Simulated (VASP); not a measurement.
**SrO in VASP: how settings move the r2SCAN single point**

Aim: see what changed inputs do to the r2SCAN single point of SrO built on the rocksalt prototype.

Program: VASP 6.6.1. PAW datasets, plane waves. (Simulation; spin polarisation is off.)

**1. The structure to begin with**

The cell comes from an earlier relaxation with r2SCAN in another program.

It is cubic, Fm-3m (No. 225); conventional cell a = 5.160 Å, 17.17 Å³ an atom. Around Sr lie 6 O at 2.58 Å; around O lie 6 Sr at 2.58 Å.

Coordinates:

```xyz
2
Lattice="0.0000 2.5799 2.5799 2.5799 0.0000 2.5799 2.5799 2.5799 0.0000" Properties=species:S:1:pos:R:3 pbc="T T T"
Sr    0.0000    0.0000    0.0000
O     2.5799    2.5799    2.5799
```

**2. Reference**

The input, INCAR:

```
ENCUT = 520.000000
SIGMA = 0.010000
EDIFF = 1.00e-07
ALGO = Normal
METAGGA = R2SCAN
PREC = Accurate
IBRION = -1
ISIF = 2
ISMEAR = 0
NBANDS = 15
NELM = 120
NSW = 0
LASPH = .TRUE.
LCHARG = .FALSE.
LWAVE = .FALSE.
LREAL = .FALSE.
```

The input, KPOINTS:

```
KPOINTS created by Atomic Simulation Environment
0
Gamma
8 8 8
0 0 0
```

The input, POSCAR:

```
Sr O
 1.0000000000000000
     0.0000000000000000    2.5798923258751905    2.5798923258751905
     2.5798923258751905    0.0000000000000000    2.5798923258751905
     2.5798923258751905    2.5798923258751905    0.0000000000000000
 Sr  O
   1   1
Cartesian
 -0.0000000000000000 -0.0000000000000000 -0.0000000000000000
  2.5798923258751905  2.5798923258751905  2.5798923258751905
```

A file KPOINTS_OPT adds named points for the levels; it doesn't enter the self-consistent loop.

Potentials: the recommended PBE PAW datasets, 16 valence electrons.

Launch:

```console
$ mpirun -np 1 vasp_std
```

The closing lines of the self-consistent loop in OSZICAR:

```text
DAV:  14    -0.270556748356E+02    0.58199E-06   -0.72341E-07  1045   0.764E-03    0.349E-03
DAV:  15    -0.270556746136E+02    0.22191E-06   -0.56327E-08   486   0.216E-03    0.238E-03
DAV:  16    -0.270556745798E+02    0.33816E-07   -0.26041E-08   477   0.143E-03
   1 F= -.27055675E+02 E0= -.27055675E+02  d E =-.318959E-23
```

Wall time 51 s (1 MPI rank of Intel Xeon Platinum 8488C, shared host); peak memory 0.18 GiB.

Values of the reference: energy (σ→0) -27.0557 eV, pressure 0.53 GPa, gap on the mesh 3.75 eV.

**3. Try 1**

INCAR, as its differences from that of step 2:

```diff
@@ -5,3 +5,2 @@
 METAGGA = R2SCAN
-PREC = Accurate
 IBRION = -1
@@ -10,3 +9,2 @@
 NBANDS = 15
-NELM = 120
 NSW = 0
@@ -16 +14,4 @@
 LREAL = .FALSE.
+LMAXMIX = 4
+PREC = Medium
+NELM = 70
```

KPOINTS is that of step 2.

POSCAR is that of step 2.

Launch:

```console
$ mpirun -np 1 vasp_std
```

Printed to the terminal (iteration lines stand in OSZICAR):

```text
POSCAR found type information on POSCAR SrO
 POSCAR found :  2 types and       2 ions
 -----------------------------------------------------------------------------
|                                                                             |
|                                                                             |
|     You enforced a specific xc type in the INCAR file but a different       |
|     I HOPE YOU KNOW WHAT YOU ARE DOING!                                     |
|                                                                             |
 -----------------------------------------------------------------------------

 LDA part: xc-table for (None), standard interpolation
 POSCAR, INCAR and KPOINTS ok, starting setup
 FFT: planning ... GRIDC
 FFT: planning ... GRID_SOFT
 FFT: planning ... GRID
 WAVECAR not read
 entering main loop
```

OSZICAR:

```text
N       E                     dE             d eps       ncg     rms          rms(c)
DAV:   1     0.481933728545E+02    0.48193E+02   -0.86342E+03   870   0.107E+03
DAV:   2    -0.313525993025E+02   -0.79546E+02   -0.73154E+02  1180   0.228E+02
DAV:   3    -0.346570396637E+02   -0.33044E+01   -0.32817E+01  1163   0.406E+01
DAV:   4    -0.347195632559E+02   -0.62524E-01   -0.62517E-01  1014   0.557E+00
DAV:   5    -0.347212881754E+02   -0.17249E-02   -0.17249E-02  1074   0.700E-01    0.162E+01
DAV:   6    -0.269131207070E+02    0.78082E+01   -0.45191E+00  1206   0.168E+01    0.149E+01
DAV:   7    -0.270391216105E+02   -0.12600E+00   -0.18070E-01   877   0.383E+00    0.847E+00
DAV:   8    -0.270582777016E+02   -0.19156E-01   -0.88885E-02   884   0.314E+00    0.785E-01
DAV:   9    -0.270550140916E+02    0.32636E-02   -0.16593E-02  1108   0.121E+00    0.246E-01
DAV:  10    -0.270551248063E+02   -0.11071E-03   -0.16017E-03   926   0.401E-01    0.124E-01
DAV:  11    -0.270552943877E+02   -0.16958E-03   -0.32692E-04   870   0.177E-01    0.688E-02
DAV:  12    -0.270552980745E+02   -0.36868E-05   -0.24042E-05  1136   0.399E-02    0.195E-02
DAV:  13    -0.270552941624E+02    0.39121E-05   -0.92058E-06  1052   0.298E-02    0.119E-02
DAV:  14    -0.270552926676E+02    0.14948E-05   -0.82078E-07  1045   0.823E-03    0.401E-03
DAV:  15    -0.270552922863E+02    0.38128E-06   -0.91231E-08   548   0.275E-03    0.245E-03
DAV:  16    -0.270552923763E+02   -0.89919E-07   -0.33672E-08   456   0.165E-03
   1 F= -.27055292E+02 E0= -.27055292E+02  d E =-.741548E-23
```

Parts of OUTCAR:

```text
k-points           NKPTS =     29   k-points in BZ     NKDIM =     29   number of bands    NBANDS=     15

   NELECT =      16.0000    total number of electrons

   dimension x,y,z NGX =    20 NGY =   20 NGZ =   20
   dimension x,y,z NGXF=    30 NGYF=   30 NGZF=   30

  energy-cutoff  :      520.00
  volume of cell :       34.34
      direct lattice vectors                 reciprocal lattice vectors
     0.000000000  2.579892326  2.579892326    -0.193806538  0.193806538  0.193806538
     2.579892326  0.000000000  2.579892326     0.193806538 -0.193806538  0.193806538
     2.579892326  2.579892326  0.000000000     0.193806538  0.193806538 -0.193806538

 k-points in reciprocal lattice and weights: KPOINTS created by Atomic Simulation Env
   0.00000000  0.00000000  0.00000000       0.002
   0.12500000  0.00000000  0.00000000       0.016
   0.25000000  0.00000000  0.00000000       0.016
   0.37500000  0.00000000  0.00000000       0.016
   0.50000000  0.00000000  0.00000000       0.008
   0.12500000  0.12500000  0.00000000       0.012
   0.25000000  0.12500000  0.00000000       0.047
   0.37500000  0.12500000  0.00000000       0.047
[... 21 more k-points ...]

 E-fermi :   1.3602

 k-point     1 :       0.0000    0.0000    0.0000
  band No.  band energies     occupation
      1     -32.2155      2.00000
      2     -14.7205      2.00000
      3     -13.2494      2.00000
      4     -13.2493      2.00000
      5     -13.2493      2.00000
      6       1.2945      2.00000
      7       1.2947      2.00000
      8       1.2947      2.00000
      9       5.8768      0.00000
     10       8.0486      0.00000
     11       8.0486      0.00000
     12       8.0486      0.00000
     13      10.3449      0.00000
     14      10.3449      0.00000
     15      14.5392      0.00000

 k-point     2 :       0.1250    0.0000    0.0000
  band No.  band energies     occupation
      1     -32.1963      2.00000
      2     -15.0085      2.00000
      3     -13.2605      2.00000
      4     -13.2605      2.00000
      5     -13.0084      2.00000
      6       0.8720      2.00000
      7       1.1047      2.00000
      8       1.1048      2.00000
      9       6.5565      0.00000
     10       7.8877      0.00000
     11       8.3571      0.00000
     12       8.3571      0.00000
     13      10.7513      0.00000
     14      10.7513      0.00000
     15      15.5494      0.00000

 k-point     3 :       0.2500    0.0000    0.0000
  band No.  band energies     occupation
      1     -32.1494      2.00000
      2     -15.5168      2.00000
      3     -13.2872      2.00000
      4     -13.2872      2.00000
      5     -12.6152      2.00000
      6       0.0752      2.00000
      7       0.6911      2.00000
      8       0.6912      2.00000
      9       7.7992      0.00000
     10       8.0985      0.00000
     11       9.1945      0.00000
     12       9.1945      0.00000
     13      11.7727      0.00000
     14      11.7727      0.00000
     15      17.5596      0.00000

[... the tables of k-points 4 to 29 left out ...]

  Total        0.1142049      0.1142049      0.1142049      0.0000000      0.0000000     -0.0000000
  in kB        5.3279546      5.3279546      5.3279546      0.0000000      0.0000000     -0.0000000
  external PRESSURE =       5.3279546 kB  Pullay stress =       0.0000000 kB

 POSITION                                       TOTAL-FORCE (eV/Angst)
 -----------------------------------------------------------------------------------
      0.00000      0.00000      0.00000         0.000000      0.000000      0.000000
      2.57989      2.57989      2.57989        -0.000000      0.000000      0.000000
 -----------------------------------------------------------------------------------
    total drift:                                0.000000      0.000000      0.000000

  FREE ENERGIE OF THE ION-ELECTRON SYSTEM (eV)
  ---------------------------------------------------
  free  energy   TOTEN  =       -27.0552923763 eV

  energy  without entropy=      -27.0552923763  energy(sigma->0) =      -27.05529238
```

Run time: 25 s. Hardware: 1 MPI rank of Intel Xeon Platinum 8488C, shared host; peak memory 0.12 GiB.

Changed: LMAXMIX = 4, PREC = Medium, NELM = 70. The run ends normally. Against the reference the energy moves by +0.2 meV/atom.

**4. Try 2**

INCAR, as its differences from that of step 2:

```diff
@@ -8,5 +8,3 @@
 ISIF = 2
-ISMEAR = 0
 NBANDS = 15
-NELM = 120
 NSW = 0
@@ -16 +14,3 @@
 LREAL = .FALSE.
+NELM = 79
+ISMEAR = -5
```

The input, KPOINTS:

```
KPOINTS created by Atomic Simulation Environment
0
Gamma
1 1 1
0 0 0
```

POSCAR is that of step 2.

Launch:

```console
$ mpirun -np 1 vasp_std
```

Printed to the terminal (iteration lines stand in OSZICAR):

```text
POSCAR found type information on POSCAR SrO
 POSCAR found :  2 types and       2 ions
 -----------------------------------------------------------------------------
|                                                                             |
|                                                                             |
|     You enforced a specific xc type in the INCAR file but a different       |
|     I HOPE YOU KNOW WHAT YOU ARE DOING!                                     |
|                                                                             |
 -----------------------------------------------------------------------------

 LDA part: xc-table for (None), standard interpolation
 -----------------------------------------------------------------------------
|                                                                             |
|     EEEEEEE  RRRRRR   RRRRRR   OOOOOOO  RRRRRR      ###     ###     ###     |
|     E        R     R  R     R  O     O  R     R     ###     ###     ###     |
|     E        R     R  R     R  O     O  R     R     ###     ###     ###     |
|     EEEEE    RRRRRR   RRRRRR   O     O  RRRRRR       #       #       #      |
|     E        R   R    R   R    O     O  R   R                               |
|     E        R    R   R    R   O     O  R    R      ###     ###     ###     |
|     EEEEEEE  R     R  R     R  OOOOOOO  R     R     ###     ###     ###     |
|                                                                             |
|     IBZKPT: tetrahedron method fails for NKPT<4. NKPT = 1                   |
|                                                                             |
|       ---->  I REFUSE TO CONTINUE WITH THIS SICK JOB ... BYE!!! <----       |
|                                                                             |
 -----------------------------------------------------------------------------

1
```

It took 0.8 s on 1 MPI rank of Intel Xeon Platinum 8488C, shared host.

Changed: ISMEAR = -5, mesh 1×1×1. VASP stops before the first electronic step. Its message: «IBZKPT: tetrahedron method fails for NKPT<4. NKPT = 1 ---->  I REFUSE TO CONTINUE WITH THIS SICK JOB ... BYE!!! <----
»

The tetrahedron method (ISMEAR = -5) needs at least four k-points to span its tetrahedra.

Remedy: use a denser mesh, or Gaussian smearing.

**5. All runs together**

| run | changed | ending | energy change (meV/atom) | pressure (GPa) | gap on the mesh (eV; negative: overlap) | electronic steps | time | usable |
| --- | --- | --- | --- | --- | --- | --- | --- | --- |
| ref. | – | converged | 0 | 0.5 | 3.75 | 16 | 51 s | yes |
| 1 | LMAXMIX = 4, PREC = Medium, NELM = 70 | converged | 0.2 | 0.5 | 3.75 | 16 | 25 s | yes |
| 2 | ISMEAR = -5, mesh 1×1×1 | refused | – | – | – | – | 0.8 s | no |

Of 2 altered inputs, 1 gave no result, 1 gave usable results. «LMAXMIX = 4, PREC = Medium, NELM = 70» moves the energy by 0.2 meV/atom.
